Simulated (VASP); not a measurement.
BeSe in VASP 6.6.1, relaxation

INCAR

```
NBANDS = 11
PREC = Accurate
NSW = 40
LCHARG = .FALSE.
SIGMA = 0.005
EDIFF = 1E-7
NELM = 120
IBRION = 2
LWAVE = .FALSE.
GGA = PS
LREAL = .FALSE.
LASPH = .TRUE.
EDIFFG = -5E-3
ENCUT = 600
ISIF = 3
ISMEAR = -4
```

KPOINTS

```
KPOINTS created by Atomic Simulation Environment
0
Gamma
8 8 8
0 0 0
```

POSCAR

```
Be Se
 1.0000000000000000
     0.0000000000000000    2.5889072756181974    2.5889072756181974
     2.5889072756181974    0.0000000000000000    2.5889072756181974
     2.5889072756181974    2.5889072756181974    0.0000000000000000
 Be  Se
   1   1
Cartesian
  0.0000000000000000 -0.0000000000000000 -0.0000000000000000
  1.2944536378090987  1.2944536378090987  1.2944536378090987
```

The recommended PBE PAW datasets give the neutral cell 8 valence electrons.

Command

```
mpirun -np 1 vasp_std
```

Predict the outcome of this run.

It converged. Results: relaxed cell vector lengths 3.631, 3.631, 3.631 Å; relaxed cell volume 33.85 Å³.

OSZICAR

```
N       E                     dE             d eps       ncg     rms          rms(c)
DAV:   1     0.237478357861E+02    0.23748E+02   -0.37712E+03   638   0.669E+02
DAV:   2    -0.814353154277E+01   -0.31891E+02   -0.30687E+02   852   0.119E+02
DAV:   3    -0.956678847973E+01   -0.14233E+01   -0.14208E+01   813   0.249E+01
DAV:   4    -0.957319882798E+01   -0.64103E-02   -0.64097E-02   792   0.191E+00
DAV:   5    -0.957321665662E+01   -0.17829E-04   -0.17828E-04   807   0.103E-01    0.326E+00
DAV:   6    -0.948180836449E+01    0.91408E-01   -0.49103E-02   751   0.105E+00    0.199E+00
DAV:   7    -0.944405727816E+01    0.37751E-01   -0.79018E-02   738   0.138E+00    0.237E-01
DAV:   8    -0.944451038519E+01   -0.45311E-03   -0.20329E-03   745   0.252E-01    0.778E-02
DAV:   9    -0.944462457576E+01   -0.11419E-03   -0.17562E-04   762   0.858E-02    0.351E-02
DAV:  10    -0.944462231536E+01    0.22604E-05   -0.96202E-06   755   0.145E-02    0.150E-02
...
DAV:   8    -0.944951389869E+01   -0.80743E-08   -0.49939E-08   401   0.152E-03
   2 F= -.94495139E+01 E0= -.94495139E+01  d E =-.488843E-02
       N       E                     dE             d eps       ncg     rms          rms(c)
DAV:   1    -0.945023249897E+01   -0.71861E-03   -0.10052E-02   692   0.487E-01    0.125E-01
DAV:   2    -0.944977633095E+01    0.45617E-03   -0.92503E-04   716   0.140E-01    0.465E-02
DAV:   3    -0.944970255581E+01    0.73775E-04   -0.34900E-04   727   0.821E-02    0.256E-02
DAV:   4    -0.944969964979E+01    0.29060E-05   -0.76403E-06   700   0.159E-02    0.147E-02
DAV:   5    -0.944969821770E+01    0.14321E-05   -0.23785E-06   753   0.804E-03    0.460E-03
DAV:   6    -0.944969822694E+01   -0.92430E-08   -0.35067E-08   385   0.129E-03
   3 F= -.94496982E+01 E0= -.94496982E+01  d E =-.507276E-02
```

```csv
ionic step,ΔE (meV/atom),volume (Å³),largest force (eV/Å),pressure (GPa),electronic steps
1,0.0,34.70,0.000,-1.87,12
2,-2.4,33.70,0.000,0.38,8
3,-2.5,33.85,0.000,0.00,6
```

On sound settings the PBEsol relaxation ends at 33.85 Å³.

The VASP run behind this (2 atoms in its input) took 36 s of wall time on one MPI rank of Intel Xeon Platinum 8488C. The host was shared with other jobs, which can slow a run.
